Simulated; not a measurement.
## All-electron DFT: Pt

Cell: Pt placed on the sites of the fcc lattice (four-atom cell) (one element), then sheared and rattled, one atom being moved towards a neighbour.

Computed with DFT, PBE, all-electron PAW datasets generated for the cell (no frozen core), scalar-relativistic valence, Dirac core shells, point nucleus. Brillouin zone: 2×2×2 (half-step shift), Fermi–Dirac smearing of 0.15 eV; a denser mesh would shift the values. For a metal, stress, forces and moments on so few k-points can be far from the converged ones. The run is spin-unpolarised. Labels count atoms in the order given.

```xyz
4
Lattice="4.0599 0.1085 0.0171 0.1085 4.1872 -0.1145 0.0171 -0.1145 3.8190" Properties=species:S:1:pos:R:3 pbc="T T T"
Pt    2.9764    3.8347    2.1849
Pt    4.0047    5.7469    4.2365
Pt    5.4869    3.7654    4.2023
Pt    5.7926    5.6230    2.4225
```

```json
{"atom": "Pt1", "Fx (eV/Å)": "12.410", "Fy (eV/Å)": "-10.868", "Fz (eV/Å)": "0.171"}
{"atom": "Pt2", "Fx (eV/Å)": "-3.980", "Fy (eV/Å)": "1.929", "Fz (eV/Å)": "0.462"}
{"atom": "Pt3", "Fx (eV/Å)": "-2.360", "Fy (eV/Å)": "-3.085", "Fz (eV/Å)": "-0.844"}
{"atom": "Pt4", "Fx (eV/Å)": "-6.070", "Fy (eV/Å)": "12.023", "Fz (eV/Å)": "0.211"}
```

Stress (GPa; xx, yy, zz, yz, xz, xy; compression positive): 37.34, 54.14, 19.08, 3.51, -3.64, -36.13.

```
Pressure      : 36.85 GPa
Largest force : 16.497 eV/Å
```
